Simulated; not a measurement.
# YbZnSn: reading a single point

```
Yb Zn Sn
1.0
     2.29683    4.06583    0.00747
    -2.35003    4.09655    0.09090
    -0.13416    0.09133    7.30273
Yb Zn Sn
2 2 2
Direct
  0.10900 0.00067 0.24860
  0.00268 0.94765 0.75928
  0.31868 0.29790 0.06802
  0.69731 0.66317 0.57654
  0.35172 0.33367 0.44762
  0.65590 0.69817 0.95755
```

Level: r2SCAN, with U_eff = 6.9 eV on Yb f (all-electron-ortho-atomic projectors), collinear spin; 500 eV; 5×5×3 (shifted by 0, 0, 0.5 steps) mesh; fermi-dirac occupations (width 0.1 eV); the program, fixed geometry.

The state carries no moments; the state need not be the lowest.

**Forces.** The largest is on Yb1: 3.99 eV/Å, components (-0.51, -3.87, 0.80). It makes 156° with the line to a nearest neighbour, Zn3 at 2.43 Å, pointing away from it.
**Contacts.** Yb–Zn at 2.43 Å: least valence density 0.36 e/Å³ and ELF 0.14 there. Zn–Sn at 2.60 Å: least valence density 0.37 e/Å³ and ELF 0.48 there. Yb–Sn at 2.81 Å: least valence density 0.27 e/Å³ and ELF 0.17 there. These are pseudo-fields; inside the PAW spheres they differ from the all-electron ones.
**Electronic structure.** It is a metal, with about 0.25 states/eV a cell as the mean within 0.25 eV of the Fermi level, mostly Sn p (41 %) and Yb d (40 %).
**Charges.** Bader charges in e: Yb +1.17 to +1.21, Zn -0.28 to -0.24, Sn -0.93. In the mean Yb gives up most and Sn takes most.
**Stress.** The pressure is 5.1 GPa (compression positive), so with the atoms held at these fractions the cell would first expand; the forces are large, so a full relaxation may end otherwise. The principal stresses -1.1, 4.3, 12.2 GPa differ, so its shape would change too.

Origin: a strained cell with displaced atoms, so it need not be a known compound. Caveats: the input typed no starting moments; the k mesh is coarse if the cell is a metal; atoms or cell far from equilibrium.

Cost: the run behind this (6 atoms in its input) took 3.3 min (wall time) on one thread of Arm Neoverse V1, with a peak memory of 1.2 GiB. Command: `dft run input.yaml --threads 1 --pin off --max-ram 2560MiB --backend cpu --events-out ev --progress --plain --runs-dir out`. The host was shared, and the program was a development build.
